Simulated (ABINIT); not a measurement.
A calculation with ABINIT 10.8.3 (patched build) of WC (native input, structure from a POSCAR):

The input run.abi:

```
# Pseudopotentials
pp_dirpath "./"
pseudos "W.GGA_PBE-JTH.xml, C.GGA_PBE-JTH.xml"

# Structure
structure "poscar:POSCAR"
natom 2
chkprim 0
chksymtnons 0
tolsym 1.0e-6

# Plane-wave basis
ecut 19.0
pawecutdg 38.0
pawxcdev 0

# k points
kptopt 1
ngkpt 10 10 6
nshiftk 1
shiftk 0.0 0.0 0.0

# Exchange and correlation
ixc 11

# Bands and occupations
nband 13
occopt 3
tsmear 0.00183747

# SCF cycle
nstep 100
tolvrs 1.0e-9

# Output
iomode 3
prtwf 0
prtden 0
prteig 0
prtebands 0
```

File POSCAR:

```
WC
1.0
    1.6403461100     -2.1180379000      0.0000000000
    1.6403461100      2.1180379000      0.0000000000
    0.0000000000      0.0000000000      4.3094211000
W C
1 1
Direct
    0.5000000000      0.5000000000      0.5000000000  W
    0.0000000000      0.0000000000      0.0000000000  C
```

Potentials or basis: JTH PAW PBE v2.0.

Launch:

```bash
$ abinit run.abi > log 2>&1
```

The cell was built by a generator and needn't be a form met in nature.

Task: Write the same calculation in another form: ASE script, structure from a P1 CIF.

Result: As run:

Contents of run.py:

```python
import json, os
import numpy as np
from ase.units import GPa
from ase.calculators.abinit import Abinit, AbinitProfile
from ase.io import read

atoms = read('WC.cif')

profile = AbinitProfile(command='abinit', pp_paths=[os.path.abspath('pseudos')])
params = dict(
    pps='pawxml', xc='PBE',
    chksymtnons=0,
    tolsym=1e-06,
    ecut=517.0163,
    pawecutdg=1034.0327,
    pawxcdev=0,
    kptopt=1,
    ngkpt=[10, 10, 6],
    nshiftk=1,
    shiftk=[0.0, 0.0, 0.0],
    ixc=11,
    nband=13,
    occopt=3,
    tsmear=0.05,
    nstep=100,
    tolvrs=1e-09,
    prtwf=0,
    prtden=0,
)

atoms.calc = Abinit(profile=profile, directory='run', **params)
energy = atoms.get_potential_energy()
forces = atoms.get_forces()
stress = atoms.get_stress()
print(f'energy {energy:.6f} eV')
print('forces (eV/A)')
print(np.round(forces, 5))
print('stress (GPa, Voigt, tension positive)', np.round(stress / GPa, 4))
json.dump(dict(energy=energy, forces=forces.tolist(), stress=stress.tolist(), cell=atoms.cell.tolist(), frac=atoms.get_scaled_positions(wrap=False).tolist()), open('results.json', 'w'))
```

The input WC.cif:

```cif
data_WC
_cell_length_a 2.67895874
_cell_length_b 2.67895874
_cell_length_c 4.30942110
_cell_angle_alpha 90.00000000
_cell_angle_beta 90.00000000
_cell_angle_gamma 104.48694670
_space_group_name_H-M_alt 'P1'
_space_group_name_Hall 'P 1'
_space_group_IT_number 1
loop_
_space_group_symop_operation_xyz
'x,y,z'
loop_
_atom_site_label
_atom_site_type_symbol
_atom_site_symmetry_multiplicity
_atom_site_Wyckoff_symbol
_atom_site_fract_x
_atom_site_fract_y
_atom_site_fract_z
_atom_site_occupancy
W1 W 1 a 0.5000000000 0.5000000000 0.5000000000 1
C1 C 1 a 0.0000000000 0.0000000000 0.0000000000 1
```

Potentials or basis: JTH PAW PBE v2.0.

Command:

```bash
$ python run.py
```

Both were run:

|  | native input, structure from a POSCAR | ASE script, structure from a P1 CIF |
| --- | --- | --- |
| Pressure | -32.3 GPa | -32.3 GPa |
| Band gap on the k mesh | none (metal or under the smearing width) | none (metal or under the smearing width) |
| Valence electrons inside the program's atomic spheres | W 11.50; C 2.04 | W 11.50; C 2.04 |

Keys that steer only the numerical path or the files written may differ.

Caveat: the pressure on the cell as given is tens of GPa.

Run times: of two timed runs behind this (PBE single point; inputs of 2 atoms), the shorter needed 35 s of wall time and the longer 36 s, on one thread of Arm Neoverse V1. The hosts were shared with other jobs, which can slow a run.
